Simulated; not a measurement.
# PbSe: LAPW beside PAW

Aim: solve PbSe at one geometry with LAPW, all electrons, frozen-core PAW and datasets made for this crystal, and see where they agree.

Program: an electronic-structure code. Level of theory: DFT PBE, scalar-relativistic. These are calculated values, not measurements.

### 1 The system as given

It takes space group Fm-3m (No. 225, cubic). Conventional cell: a = 6.124 Å, b = 6.124 Å, c = 6.124 Å, α = 90.00°, β = 90.00°, γ = 90.00°. Pb (site symmetry m-3m) is surrounded by 6 Se at 3.06 Å. Se (site symmetry m-3m) is surrounded by 6 Pb at 3.06 Å.

As a file:

```cif
data_structure
_symmetry_space_group_name_H-M 'Fm-3m'
_symmetry_Int_Tables_number 225
_cell_length_a 6.1243
_cell_length_b 6.1243
_cell_length_c 6.1243
_cell_angle_alpha 90.000
_cell_angle_beta 90.000
_cell_angle_gamma 90.000
_cell_volume 229.70
loop_
_atom_site_label
_atom_site_type_symbol
_atom_site_symmetry_multiplicity
_atom_site_Wyckoff_symbol
_atom_site_fract_x
_atom_site_fract_y
_atom_site_fract_z
_atom_site_occupancy
Pb1 Pb 4 a 0.00000 0.00000 0.00000 1
Se1 Se 4 b 0.50000 0.00000 0.00000 1
```

The file gives the conventional cell by its symmetry; the runs use the cell typed in the input.

The structure is an experimental refinement, used without relaxation.

Atoms are numbered in the order of the input: Pb1, Se2.

### 2 LAPW, all electrons

input.yaml reads:

```yaml
crystal:
  lattice:
    - [0.0, 3.06215, 3.06215]
    - [3.06215, 0.0, 3.06215]
    - [3.06215, 3.06215, 0.0]
  atoms:
    - { symbol: Pb, position: [0.0, 0.0, 0.0] }
    - { symbol: Se, position: [0.5, 0.5, 0.5] }
kpoints:
  mp_grid: { grid: [7, 7, 7] }
  band_path:
    path:
      - [0.0, 0.0, 0.0]
      - [0.5, 0.0, 0.5]
      - [0.625, 0.25, 0.625]
      - [0.375, 0.375, 0.75]
      - [0.0, 0.0, 0.0]
      - [0.5, 0.5, 0.5]
      - [0.5, 0.25, 0.75]
      - [0.5, 0.0, 0.5]
    npoints: 8
scf:
  occupations: { method: fermi_dirac, width: 0.02 }
hamiltonian:
  xc: pbe
  pseudopotentials: { kind: all_electron, lapw: { basis_error: 0.0005 } }
output:
  forces: true
  stress: true
  eigenvalues: true
  populations: true
  dos: { projected: true, de: 0.2, e_range: [-14, 8] }
```

### 3 Frozen-core PAW

Edit input.yaml of step 2 so:

```diff
@@ -25,3 +25,3 @@
   xc: pbe
-  pseudopotentials: { kind: all_electron, lapw: { basis_error: 0.0005 } }
+  pseudopotentials: { kind: paw }
 output:
@@ -30,3 +30,5 @@
   eigenvalues: true
+  efg: { contact_densities: true }
   populations: true
+  bader: true
   dos: { projected: true, de: 0.2, e_range: [-14, 8] }
```

### 4 Datasets made for this crystal

Edit input.yaml of step 3 so:

```diff
@@ -25,3 +25,3 @@
   xc: pbe
-  pseudopotentials: { kind: paw }
+  pseudopotentials: { kind: all_electron, datasets: crystal }
 output:
@@ -31,4 +31 @@
   efg: { contact_densities: true }
-  populations: true
-  bader: true
-  dos: { projected: true, de: 0.2, e_range: [-14, 8] }
```

(Steps that only read results are left out.)

Before running it: what results should come out? Wanted: pressure; gap; Bader charges.

The runs gave:

| quantity | value |
| --- | --- |
| pressure | LAPW 2.30, PAW 2.29, crystal datasets 2.30 GPa |
| gap (LAPW) | 0.29 eV, direct at L |
| Bader charges (PAW) | Pb1 +0.87, Se2 -0.87 e |

**Reading.** The pressure of 2.3 GPa pushes the cell to expand, with the atoms held in place. The gap is 0.29 eV, direct at L. Spin-orbit coupling is left out, though the cell holds Pb; it can shift such gaps by tenths of an eV. Measured gap of PbSe: 0.15 eV (direct; 4.2 K; a printed reference work, monograph). This calculation gives 0.29 eV (+93.7 %). 2 values of this kind are on record (0.15 to 0.28 eV); this one was drawn at random. Semilocal functionals fall short of gaps. The calculation has no temperature and no excitons, and leaves out spin-orbit coupling. Se 4p states make 69 % of the projected weight in the top eV of the valence band. The projection holds only the free atom's occupied shells (Pb 6s, Pb 6p, Se 4s, Se 4p in this range). In pressure, PAW differs from LAPW by less than 0.01 GPa and less than 0.01 eV in the gap.

**Sources of the measured values.**

From a printed reference work, monograph, for a bulk crystal of PbSe: band gap 0.15 eV (direct) at 4.2 K; band gap 0.28 eV (direct) at 300 K.

Timing: 3 timed runs behind this (inputs of 2 atoms) needed 8.2 to 15 s of wall time each, on one thread (processor not recorded). The program was a development build.
